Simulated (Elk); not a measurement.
# CuO (P-6m2) in Elk: a series of runs

The runs below take CuO through band structure, with LDA, PBEsol, PBE, RPBE.

Program: Elk 11.2.3 (patched build). These are calculated values, not measurements. Logs are shortened: lines on timing, memory, paths and dates and some standing lists are left out, and cuts for length are marked.

### Step 1. Starting point

The structure is hexagonal, space group P-6m2 (No. 187). The conventional cell has a = 2.836 Å, b = 2.836 Å, c = 2.768 Å, α = 90.00°, β = 90.00°, γ = 120.00°. Around Cu (site symmetry -6m2) lie 6 O at 2.14 Å. O (site symmetry -6m2) has 6 Cu at 2.14 Å as nearest neighbours.

Measurements of this composition are mostly on another form, of space group No. 15.

### Step 2. Band structure, LDA

Input file elk.in:

```
tasks
  0
  21

xctype
  3

rgkmax
  10.0

gmaxvr
  20.0

lmaxapw
  10

lmaxo
  8

nrmtscf
  1.5

nxlo
  2

lorbcnd
  .true.

nempty
  8

epspot
  1e-06

epsengy
  1e-05

maxscl
  120

stype
  3

swidth
  0.001837466

tforce
  .true.

plot1d
  8 80
  0.0 0.0 0.0
  0.5 0.0 0.0
  0.3333333333 0.3333333333 0.0
  0.0 0.0 0.0
  0.0 0.0 0.5
  0.5 0.0 0.5
  0.3333333333 0.3333333333 0.5
  0.0 0.0 0.5

sppath
  './'

avec
  5.35987765830 0.00000000000 0.00000000000
  -2.67993881970 4.64179021581 0.00000000000
  0.00000000000 0.00000000000 5.23097503628

atoms
  2
  'Cu.in'
  1
  0.0000000000 0.0000000000 0.0000000000   0.000 0.000 0.000
  'O.in'
  1
  0.6666666667 0.3333333333 0.5000000000   0.000 0.000 0.000

ngridk
  9 9 8
```

Input file Cu.in:

```
 'Cu'                                       : spsymb
 'copper'                                   : spname
  -29.0000                                  : spzn
   115837.2717                              : spmass
  0.371391E-06    2.1600    42.9740    500    : rminsp, rmt, rmaxsp, nrmt
  10                                        : nstsp
   1   0   1   2.00000  T                   : nsp, lsp, ksp, occsp, spcore
   2   0   1   2.00000  T
   2   1   1   2.00000  T
   2   1   2   4.00000  T
   3   0   1   2.00000  T
   3   1   1   2.00000  F
   3   1   2   4.00000  F
   3   2   2   4.00000  F
   3   2   3   6.00000  F
   4   0   1   1.00000  F
   1                                        : apword
    0.1500   0  F                           : apwe0, apwdm, apwve
   0                                        : nlx
   5                                        : nlorb
   0   2                                    : lorbl, lorbord
    0.1500   0  F                           : lorbe0, lorbdm, lorbve
    0.1500   1  F
   1   2                                    : lorbl, lorbord
    0.1500   0  F                           : lorbe0, lorbdm, lorbve
    0.1500   1  F
   2   2                                    : lorbl, lorbord
    0.1500   0  F                           : lorbe0, lorbdm, lorbve
    0.1500   1  F
   1   2                                    : lorbl, lorbord
    0.1500   0  F                           : lorbe0, lorbdm, lorbve
   -2.6152   0  T
   2   2                                    : lorbl, lorbord
    0.1500   0  F                           : lorbe0, lorbdm, lorbve
   -0.1918   0  T
```

Input file O.in:

```
 'O'                                        : spsymb
 'oxygen'                                   : spname
  -8.00000                                  : spzn
   29165.12205                              : spmass
  0.707107E-06    1.6200    30.4661    300    : rminsp, rmt, rmaxsp, nrmt
   4                                        : nstsp
   1   0   1   2.00000  T                   : nsp, lsp, ksp, occsp, spcore
   2   0   1   2.00000  F
   2   1   1   2.00000  F
   2   1   2   2.00000  F
   1                                        : apword
    0.1500   0  F                           : apwe0, apwdm, apwve
   0                                        : nlx
   3                                        : nlorb
   0   2                                    : lorbl, lorbord
    0.1500   0  F                           : lorbe0, lorbdm, lorbve
    0.1500   1  F
   1   2                                    : lorbl, lorbord
    0.1500   0  F                           : lorbe0, lorbdm, lorbve
    0.1500   1  F
   0   2                                    : lorbl, lorbord
    0.1500   0  F                           : lorbe0, lorbdm, lorbve
   -0.8727   0  T
```

Potentials or basis: APW+lo converged.

Started as:

```
> OMP_NUM_THREADS=2 elk
```

INFO.OUT:

```text
┌─────────────────────────┐
│ Elk code version 11.2.3 │
└─────────────────────────┘

All units are atomic (Hartree, Bohr, etc.)

┌─────────────────────────────────────────────────┐
│ Ground-state run starting from atomic densities │
└─────────────────────────────────────────────────┘

Lattice vectors :
   5.359877658       0.000000000       0.000000000
  -2.679938820       4.641790216       0.000000000
   0.000000000       0.000000000       5.230975036

Reciprocal lattice vectors :
   1.172262822      0.6768062529      -0.000000000
   0.000000000       1.353612510       0.000000000
   0.000000000      -0.000000000       1.201149932

Unit cell volume      :    130.1436651
Brillouin zone volume :    1.905972245

Muffin-tin inner radius fraction :   0.1000000000E-01

Nuclei treated as point charges

Species : 1 (Cu)
 parameters loaded from : Cu.in
 name : copper
 nuclear charge    :   -29.00000000
 electronic charge :    29.00000000
 atomic mass :    115837.2717
 muffin-tin radius :    2.160000000
 number of radial points in muffin-tin :    749
 inner part over the whole radius :   0.9902155737E-02
 number on inner part of muffin-tin    :    533
 approximate nuclear radius :   0.7406004541E-04
 number of mesh points to nuclear radius :    268
 atomic positions (lattice), magnetic fields (Cartesian) :
  1 :   0.00000000  0.00000000  0.00000000    0.00000000  0.00000000  0.00000000

Species : 2 (O)
 parameters loaded from : O.in
 name : oxygen
 nuclear charge    :   -8.000000000
 electronic charge :    8.000000000
 atomic mass :    29165.12205
 muffin-tin radius :    1.620000000
 number of radial points in muffin-tin :    449
 inner part over the whole radius :   0.9697086216E-02
 number on inner part of muffin-tin    :    311
 approximate nuclear radius :   0.5115538663E-04
 number of mesh points to nuclear radius :    141
 atomic positions (lattice), magnetic fields (Cartesian) :
  1 :   0.66666667  0.33333333  0.50000000    0.00000000  0.00000000  0.00000000

Total number of atoms per unit cell :    2
Total muffin-tin volume :    60.02211313
 ratio of muffin-tin to unit cell volume :   0.4611988843

Spin treatment :
 spin-unpolarised

Number of Bravais lattice symmetries :   24
Number of crystal symmetries         :   12
Crystal has no inversion symmetry
Complex Hermitian eigensolver will be used

k-point grid :      9     9     8
k-point offset :    0.000000000       0.000000000       0.000000000
k-point set is reduced with full crystal symmetry group
Total number of k-points :       95

Muffin-tin radius times maximum |G+k| :    10.00000000
 using average radius
Maximum |G+k| for APW functions       :    5.291005291
Maximum (1/2)|G+k|²                   :    13.99736849
Maximum |G| for potential and density :    20.00000000
Constant for pseudocharge density :   11
 order of it for each species :   18  18
 order of it for pair densities of each species (exact exchange by exxq0 0: 20) :   18  15
Radial integration step length :    1

G-vector grid sizes :     35    35    35
Number of G-vectors :    17541

Maximum angular momentum used for
 APW functions            :   10
 outer part of muffin-tin :    8
 inner part of muffin-tin :    2

Total nuclear charge    :   -37.00000000
Total core charge       :    14.00000000
Total valence charge    :    23.00000000
Total excess charge     :    0.000000000
Total electronic charge :    37.00000000

Effective Wigner radius, rₛ :   0.9434326452

Number of empty states         :     16
Total number of valence states :     28
Total number of core states    :     14

Conduction state local-orbitals added automatically
Third-order local-orbitals added for an l without core states : F
Total number of local-orbitals :    212

Exchange-correlation functional :      3     0     0
 Perdew-Wang/Ceperley-Alder, Phys. Rev. B 45, 13244 (1992)
 gradient requirement :    0
 local density approximation (LDA)

Smearing type :    3
[... 16 lines left out ...]

Energies :
 Fermi                       :     0.15794429205959
[... 55 lines left out ...]
 valence                     :    23.00000000
 interstitial                :    2.352241262
 muffin-tins (core leakage)
  species : 1 (Cu)
   atom 1                    :    26.89885780     (  0.6881632572E-03)
  species : 2 (O)
   atom 1                    :    7.748900940     ( -0.8394925000E-06)
 total in muffin-tins        :    34.64775874
 total calculated charge     :    36.99899637
 total charge                :    37.00000000
 error                       :   0.1003631258E-02

RMS change in Kohn-Sham potential (target) :   0.4744461805     (  0.1000000000E-05)
Absolute change in total energy (target)   :   0.1922386017     (  0.1000000000E-04)

[... 13 loops left out; their totals and residuals stand in TOTENERGY.OUT and RMSDVS.OUT ...]

┌──────────────────┐
│ Loop number : 16 │
└──────────────────┘

Energies :
 Fermi                       :     0.22445691564891
 sum of occupied eigenvalues :     -982.86987018598
 electron kinetic            :      1754.3484791474
 core electron kinetic       :      1552.4477553714
 Coulomb                     :     -3408.5508676485
 Coulomb potential           :     -2640.5623366206
 nuclear-nuclear             :     -287.77558572862
 electron-nuclear            :     -3609.1374466836
 Madelung                    :     -2088.2696993382
 xc potential                :     -96.656012712825
 exchange                    :     -69.907396021896
 correlation                 :     -3.1283096849838
 electron entropic           :    -0.63687775771868E-03
 total energy                :     -1727.2387310857

Density of states at Fermi energy :    53.13152483
 (states/Hartree/unit cell)

Estimated indirect band gap :   0.3997849901E-02
 from k-point 66 to k-point 32
Estimated direct band gap   :   0.1757386615E-01
 at k-point 76

Charges :
 core                        :    14.00000000
 valence                     :    23.00000000
 interstitial                :    2.334745438
 muffin-tins (core leakage)
  species : 1 (Cu)
   atom 1                    :    27.58849368     (  0.6230083354E-03)
  species : 2 (O)
   atom 1                    :    7.076760886     ( -0.8386216899E-06)
 total in muffin-tins        :    34.66525456
 total calculated charge     :    36.99908441
 total charge                :    37.00000000
 error                       :   0.9155920333E-03

RMS change in Kohn-Sham potential (target) :   0.1687357799E-06 (  0.1000000000E-05)
Absolute change in total energy (target)   :   0.2293805437E-05 (  0.1000000000E-04)

Convergence targets achieved

┌──────────────────┐
│ Loop number : 17 │
└──────────────────┘

Energies :
 Fermi                       :     0.22445695301346
 sum of occupied eigenvalues :     -982.86986918832
 electron kinetic            :      1754.3484779710
 core electron kinetic       :      1552.4477559570
 Coulomb                     :     -3408.5508656782
 Coulomb potential           :     -2640.5623378637
 nuclear-nuclear             :     -287.77558572862
 electron-nuclear            :     -3609.1374416474
 Madelung                    :     -2088.2696967464
 xc potential                :     -96.656009295575
 exchange                    :     -69.907395904877
 correlation                 :     -3.1283096825912
 electron entropic           :    -0.63687719366013E-03
 total energy                :     -1727.2387301719

Density of states at Fermi energy :    53.13147105
 (states/Hartree/unit cell)

Estimated indirect band gap :   0.3997860939E-02
 from k-point 59 to k-point 32
Estimated direct band gap   :   0.1757389667E-01
 at k-point 76

Charges :
 core                        :    14.00000000
 valence                     :    23.00000000
 interstitial                :    2.334745487
 muffin-tins (core leakage)
  species : 1 (Cu)
   atom 1                    :    27.58849345     (  0.6230083014E-03)
  species : 2 (O)
   atom 1                    :    7.076761061     ( -0.8386213457E-06)
 total in muffin-tins        :    34.66525451
 total calculated charge     :    36.99908441
 total charge                :    37.00000000
 error                       :   0.9155920562E-03

┌──────────────────────────────┐
│ Self-consistent loop stopped │
└──────────────────────────────┘

Warning : core states of species 1 leak from the muffin-tin :   0.6230083014E-03

Wrote STATE.OUT

Forces :
 species :    1 (Cu)
  atom :    1
   Hellmann-Feynman          :     0.00000000    0.00000000    0.00000000
   IBS                       :     0.00000000   -0.00000000    0.00000000
   total force               :     0.00000000    0.00000000    0.00000000
   total magnitude           :     0.00000000
 species :    2 (O)
  atom :    1
   Hellmann-Feynman          :     0.00000000   -0.00000000    0.00000000
   IBS                       :    -0.00000000    0.00000000    0.00000000
   total force               :    -0.00000000   -0.00000000    0.00000000
   total magnitude           :     0.00000000
```

It took 1.9 min on 2 threads of Intel Xeon Platinum 8488C (Sapphire Rapids), shared host; peak memory 0.15 GiB.

Results:

- Free energy: -47000.5602 eV
- Band gap along the path: none (metal or under the smearing width)
- Density of states at the Fermi level: 1.95 states/eV per cell

Levels at the corners of the path, in eV from the Fermi level:
```
point  band 7  band 8  band 9  band 10  band 11  band 12  band 13  band 14  band 15  band 16
    Γ   -3.21   -2.62   -1.77    -1.77    -0.12    -0.12     1.06    15.04    16.45    16.45
    M   -2.95   -2.87   -1.88    -1.26    -1.20     0.28     5.87     8.67    15.23    16.96
    K   -3.96   -2.12   -1.91    -1.64    -1.62     0.56     8.75     9.37    10.21    18.38
    Γ   -3.21   -2.62   -1.77    -1.77    -0.12    -0.12     1.06    15.04    16.45    16.45
    A   -3.22   -2.22   -2.22    -1.49    -0.18    -0.18     7.04     7.53    20.75    20.75
    L   -4.28   -1.89   -1.40    -1.33    -1.17     0.56     4.95    11.27    11.28    14.21
    H   -4.23   -2.14   -1.63    -1.46    -0.46     0.51     6.04     7.20    12.45    14.65
    A   -3.22   -2.22   -2.22    -1.49    -0.18    -0.18     7.04     7.53    20.75    20.75
```

Caveat: with lmaxo under 10 this program's forces and energies of distorted or low-symmetry cells aren't converged; an odd number of electrons without spin polarisation forces a metal; a magnetic or distorted state may lie lower; the run has no spin polarisation; semilocal functionals often make such compounds metallic where correlation or magnetic order opens a gap, which also shifts bond lengths; some core charge leaks from the spheres.

### Step 3. Band structure, PBEsol

elk.in: that of step 2 with these lines changed.

```diff
@@ -5,3 +5,3 @@
 xctype
-  3
+  22
```

Cu.in is that of step 2.

O.in is that of step 2.

Potentials or basis: APW+lo converged.

Started as:

```
> OMP_NUM_THREADS=2 elk
```

Run time: 2.1 min. Hardware: 2 threads of Intel Xeon Platinum 8488C (Sapphire Rapids), shared host; peak memory 0.15 GiB.

Results (log left out):

| Item | Value |
| --- | --- |
| Free energy | -47039.1081 eV |
| Band gap along the path | none (metal or under the smearing width) |
| Density of states at the Fermi level | 1.95 states/eV per cell |

Levels at the corners of the path, in eV from the Fermi level:
| point | band 9 | band 10 | band 11 | band 12 | band 13 | band 14 |
| --- | --- | --- | --- | --- | --- | --- |
| Γ | -1.73 | -1.73 | -0.12 | -0.12 | 0.99 | 14.98 |
| M | -1.85 | -1.25 | -1.19 | 0.29 | 5.83 | 8.72 |
| K | -1.90 | -1.63 | -1.61 | 0.56 | 8.73 | 9.45 |
| Γ | -1.73 | -1.73 | -0.12 | -0.12 | 0.99 | 14.98 |
| A | -2.20 | -1.48 | -0.18 | -0.18 | 7.07 | 7.47 |
| L | -1.38 | -1.33 | -1.17 | 0.56 | 4.98 | 11.28 |
| H | -1.61 | -1.45 | -0.46 | 0.51 | 6.02 | 7.31 |
| A | -2.20 | -1.48 | -0.18 | -0.18 | 7.07 | 7.47 |

Caveat: with lmaxo under 10 this program's forces and energies of distorted or low-symmetry cells aren't converged; an odd number of electrons without spin polarisation forces a metal; a magnetic or distorted state may lie lower; the run has no spin polarisation; semilocal functionals often make such compounds metallic where correlation or magnetic order opens a gap, which also shifts bond lengths; some core charge leaks from the spheres.

### Step 4. Band structure, PBE

elk.in: that of step 3 with these lines changed.

```diff
@@ -5,3 +5,3 @@
 xctype
-  22
+  20
```

Cu.in is that of step 3.

O.in is that of step 3.

Started as:

```
> OMP_NUM_THREADS=2 elk
```

Wall time 2.2 min (2 threads of Intel Xeon Platinum 8488C (Sapphire Rapids), shared host); peak memory 0.15 GiB.

Results (log left out):

```yaml
Free_energy: -47082.0670 eV
Band_gap_along_the_path: none (metal or under the smearing width)
Density_of_states_at_the_Fermi_level: 1.95 states/eV per cell
```

Levels at the corners of the path, in eV from the Fermi level:
```csv
point,band 7,band 8,band 9,band 10,band 11,band 12,band 13,band 14,band 15,band 16
Γ,-3.20,-2.62,-1.72,-1.72,-0.13,-0.13,1.06,15.16,16.65,16.65
M,-2.93,-2.87,-1.83,-1.26,-1.19,0.29,5.94,8.78,15.34,17.17
K,-3.93,-2.06,-1.90,-1.63,-1.63,0.56,8.82,9.52,10.29,18.63
Γ,-3.20,-2.62,-1.72,-1.72,-0.13,-0.13,1.06,15.16,16.65,16.65
A,-3.18,-2.19,-2.19,-1.50,-0.18,-0.18,7.12,7.61,20.99,20.99
L,-4.24,-1.88,-1.39,-1.34,-1.15,0.55,5.09,11.42,11.44,14.40
H,-4.21,-2.11,-1.60,-1.47,-0.46,0.51,6.14,7.42,12.63,14.82
A,-3.18,-2.19,-2.19,-1.50,-0.18,-0.18,7.12,7.61,20.99,20.99
```

Caveat: with lmaxo under 10 this program's forces and energies of distorted or low-symmetry cells aren't converged; an odd number of electrons without spin polarisation forces a metal; a magnetic or distorted state may lie lower; the run has no spin polarisation; semilocal functionals often make such compounds metallic where correlation or magnetic order opens a gap, which also shifts bond lengths; some core charge leaks from the spheres.

### Step 5. Band structure, RPBE

elk.in: that of step 4 with these lines changed.

```diff
@@ -5,3 +5,3 @@
 xctype
-  20
+  100 117 130
```

Cu.in is that of step 4.

O.in is that of step 4.

Started as:

```
> OMP_NUM_THREADS=2 elk
```

It took 2.2 min on 2 threads of Intel Xeon Platinum 8488C (Sapphire Rapids), shared host; peak memory 0.15 GiB.

Results (log left out):

| Quantity | Value |
| --- | --- |
| Free energy | -47088.9822 eV |
| Band gap along the path | none (metal or under the smearing width) |
| Density of states at the Fermi level | 1.95 states/eV per cell |

Levels at the corners of the path, in eV from the Fermi level:
```csv
point,band 8,band 9,band 10,band 11,band 12,band 13,band 14,band 15
Γ,-2.62,-1.70,-1.70,-0.14,-0.14,1.10,15.21,16.74
M,-2.87,-1.82,-1.26,-1.19,0.29,6.00,8.86,15.39
K,-2.05,-1.89,-1.63,-1.62,0.56,8.88,9.61,10.34
Γ,-2.62,-1.70,-1.70,-0.14,-0.14,1.10,15.21,16.74
A,-2.18,-2.18,-1.50,-0.18,-0.18,7.19,7.67,21.10
L,-1.87,-1.38,-1.34,-1.15,0.55,5.16,11.52,11.52
H,-2.10,-1.59,-1.47,-0.46,0.51,6.20,7.53,12.72
A,-2.18,-2.18,-1.50,-0.18,-0.18,7.19,7.67,21.10
```

Caveat: with lmaxo under 10 this program's forces and energies of distorted or low-symmetry cells aren't converged; an odd number of electrons without spin polarisation forces a metal; a magnetic or distorted state may lie lower; the run has no spin polarisation; semilocal functionals often make such compounds metallic where correlation or magnetic order opens a gap, which also shifts bond lengths; some core charge leaks from the spheres.

### Step 6. For comparison

An earlier run on the cell as given: functional PBE; potentials or basis APW+lo converged; rgkmax 10; k mesh 11 × 11 × 10; occupations fermi-dirac, width 0.05 eV; no spin polarisation.

* Band gap on the k mesh: none (metal or under the smearing width)
* Density of states at the Fermi level: 3.08 states/eV per cell
